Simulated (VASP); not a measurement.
# Ge, cohesive energy: which settings are enough?

Ge, Fd-3m (no. 227), 2 atoms in the cell. LDA; PAW potentials Ge_d (LDA set). VASP 6.6.1.

Wanted: cohesive energy within 0.01 eV/atom.

Starting geometry: cell relaxed first with the same functional.

The series start from Cutoff ENCUT (eV): 400; box of the atom (Å): 12; SIGMA of the atom: 0.002; k spacing (1/Å): 0.3; SIGMA of the crystal: 0.05; PREC: Accurate; LASPH: .TRUE.. Each series keeps the choices made before it, and each single choice may use up half of a tolerance. Times cover all steps of a run.

## Cutoff ENCUT (eV)

| Cutoff ENCUT (eV) | Cohesive energy (eV/atom) | Time (s) |
|---|---|---|
| 310 | 4.619 | 49 |
| 360 | 4.620 | 60 |
| 400 | 4.620 | 73 |
| 550 (reference) | 4.619 | 102 |

Chosen: 310, the loosest value from which every tighter one stays within half of the tolerance.

## Box of the atom (Å)

| Box of the atom (Å) | Cohesive energy (eV/atom) | Time (s) |
|---|---|---|
| 8 | 4.637 | 133 |
| 10 | 4.621 | 26 |
| 12 | 4.619 | 49 |
| 15 (reference) | 4.620 | 86 |

Chosen: 10.

## SIGMA of the atom

| SIGMA of the atom | Cohesive energy (eV/atom) | Time (s) |
|---|---|---|
| 0.1 | 4.583 | 23 |
| 0.05 | 4.603 | 25 |
| 0.01 | 4.618 | 26 |
| 0.002 (reference) | 4.621 | 26 |

Chosen: 0.01.

## k spacing (1/Å)

| k spacing (1/Å) | Cohesive energy (eV/atom) | Time (s) |
|---|---|---|
| 0.55 | 4.492 | 25 |
| 0.4 | 4.576 | 26 |
| 0.3 | 4.618 | 26 |
| 0.2 (reference) | 4.628 | 29 |

Chosen: 0.2; the next looser run is off by more than half of the tolerance, so convergence isn't shown beyond this value.

## SIGMA of the crystal

| SIGMA of the crystal | Cohesive energy (eV/atom) | Time (s) |
|---|---|---|
| 0.2 | 4.628 | 28 |
| 0.1 | 4.628 | 29 |
| 0.05 | 4.628 | 29 |
| 0.01 (reference) | 4.628 | 29 |

Chosen: 0.2.

These runs use the 10 × 10 × 10 mesh, and narrower widths need denser meshes.

## PREC

| PREC | Cohesive energy (eV/atom) | Time (s) |
|---|---|---|
| Accurate | 4.628 | 28 |
| Normal | 4.628 | 17 |

Chosen: Normal, the fastest of those that stay within half of the tolerance.

## LASPH

| LASPH | Cohesive energy (eV/atom) | Time (s) |
|---|---|---|
| .TRUE. | 4.628 | 17 |
| .FALSE. | 4.628 | 14 |

Chosen: .TRUE.; no other choice that stays within half of the tolerance saves 30 % of the time.

## All choices together

| Input | Cohesive energy (eV/atom) | Time (s) |
|---|---|---|
| program defaults with spin kept, a smaller box and a coarser mesh (naive) | 4.462 | 5.0 |
| chosen settings | 4.628 | 17 |
| reference settings throughout | 4.629 | 235 |

The chosen settings stay within the tolerance of the reference run, but the reference itself isn't shown to be converged in: k spacing (1/Å).

## The input

INCAR.step1:
```
PREC = Normal ; ENCUT = 310
EDIFF = 1E-6 ; ISMEAR = 0
SIGMA = 0.01 ; LREAL = False
LASPH = True ; ALGO = All
NELM = 300 ; LWAVE = False
LCHARG = False ; GGA = CA
ISYM = 0 ; ISPIN = 2
MAGMOM = 2 ; ISEARCH = 1
LMAXMIX = 4 ; NBANDS = 13
```

INCAR.step2:
```
PREC = Normal ; ENCUT = 310
EDIFF = 1E-6 ; ISMEAR = 0
SIGMA = 0.2 ; LREAL = False
LASPH = True ; ALGO = Normal
NELM = 120 ; LWAVE = False
LCHARG = False ; GGA = CA
KPAR = 4
```

KPOINTS.step1:
```
Automatic mesh
0
Gamma
  1 1 1
  0 0 0
```

KPOINTS.step2:
```
Automatic mesh
0
Gamma
  10 10 10
  0 0 0
```

POSCAR.step1:
```
Ge
1.0
   10.0000000000      0.0000000000      0.0000000000
    0.0000000000     10.4000000000      0.0000000000
    0.0000000000      0.0000000000     10.8000000000
Ge
1
Direct
    0.5000000000      0.5000000000      0.5000000000
```

POSCAR.step2:
```
Ge
1.0
    3.9719640557      0.0000000000      0.0000000000
    1.9859820278      3.4398217751      0.0000000000
    1.9859820278      1.1466072584      3.2430950710
Ge
2
Direct
    0.7500000000      0.7500000000      0.7500000000
    0.5000000000      0.5000000000      0.5000000000
```

Commands (each step's output is kept before the next begins):
```
cat potpaw_LDA.64/Ge_d/POTCAR > POTCAR
cp INCAR.step1 INCAR
cp KPOINTS.step1 KPOINTS
cp POSCAR.step1 POSCAR
mpirun -np 4 vasp_gam > vasp.out
rm WAVECAR CHG
cp INCAR.step2 INCAR
cp KPOINTS.step2 KPOINTS
cp POSCAR.step2 POSCAR
mpirun -np 4 vasp_std > vasp.out
```

The chosen input took VASP 6.6.1 17 s on 4 cores (Intel Xeon Platinum 8259CL @ 2.50GHz (Skylake/Cascade Lake)), a shared host.

## An input that fails: free atom without spin

It runs to its end, but against the unchanged starting input it is off by 0.562 eV/atom in the cohesive energy.

Changes against the starting input:
```
(step 1)
- ISPIN = 2
- MAGMOM = 2
```
